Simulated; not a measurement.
Theory: DFT PBE, scalar-relativistic, plane waves, PAW. All cells share a 420 eV cutoff and Γ-centred k meshes spaced at most about 0.3 Å⁻¹ (about 0.25 or finer for metals, 2π included). Spin is collinear.

Each guess is relaxed in cell and atoms at zero pressure, on a coarse mesh first where it starts far from rest and then on a converged one. The steps can't lower the symmetry of the start, but it can rise. Energies are static (0 K, no zero-point motion).

Two unrelaxed guesses for CsGd2:

A. (collinear spin from parallel moments)

```cif
data_structure
_symmetry_space_group_name_H-M 'Fm-3m'
_symmetry_Int_Tables_number 225
_cell_length_a 7.6203
_cell_length_b 7.6203
_cell_length_c 7.6203
_cell_angle_alpha 90.000
_cell_angle_beta 90.000
_cell_angle_gamma 90.000
_cell_volume 442.51
loop_
_atom_site_label
_atom_site_type_symbol
_atom_site_symmetry_multiplicity
_atom_site_Wyckoff_symbol
_atom_site_fract_x
_atom_site_fract_y
_atom_site_fract_z
_atom_site_occupancy
Cs1 Cs 4 b 0.50000 0.00000 0.00000 1
Gd1 Gd 8 c 0.25000 0.75000 0.75000 1
```

B. (collinear spin from parallel moments)

```cif
data_structure
_symmetry_space_group_name_H-M 'P6/mmm'
_symmetry_Int_Tables_number 191
_cell_length_a 5.5491
_cell_length_b 5.5491
_cell_length_c 3.9030
_cell_angle_alpha 90.000
_cell_angle_beta 90.000
_cell_angle_gamma 120.000
_cell_volume 104.08
loop_
_atom_site_label
_atom_site_type_symbol
_atom_site_symmetry_multiplicity
_atom_site_Wyckoff_symbol
_atom_site_fract_x
_atom_site_fract_y
_atom_site_fract_z
_atom_site_occupancy
Cs1 Cs 1 a 0.00000 0.00000 0.00000 1
Gd1 Gd 2 d 0.33333 0.66667 0.50000 1
```

Task: Do they relax into the same structure? If not, which is lower?

Result: No. B ends lower, by 0.50 eV/atom. A: Fm-3m at 36.9 Å³/atom → Fm-3m (fluorite type) at 43.2 Å³/atom; B: P6/mmm at 34.7 Å³/atom → P6/mmm at 44.2 Å³/atom. Counting all near atoms (those within 1.25 times the shortest distance at each site; a plus sign parts nearer from farther groups), the end of A has Cs 8, Gd 4+6 and the end of B has Cs 2+12, Gd 5+6. End of A. Conventional cell: a = 8.031 Å. Cs is surrounded by 8 Gd at 3.48 Å; Gd has 4 Cs at 3.48 Å and 6 Gd at 4.02 Å. End of B. Conventional cell: a = 6.511 Å, c = 3.615 Å. Cs is surrounded by 2 Cs at 3.61 Å and 12 Gd at 4.17 Å; Gd is surrounded by 5 Gd at 3.61–3.76 Å and 6 Cs at 4.17 Å.

Ends held by symmetry can be saddle points. Neither end is the lowest form computed: that has space group R-3m (No. 166) and lies 63 meV/atom below the better end. Even the lowest of the cells shown lies +0.69 eV/atom against the elements. The 4f shell of Gd is treated without a Hubbard U, which places its levels poorly. Another magnetic order may lie lower. Some structure types and database cells were kept out of the candidates from the start, so a known form may be missing.
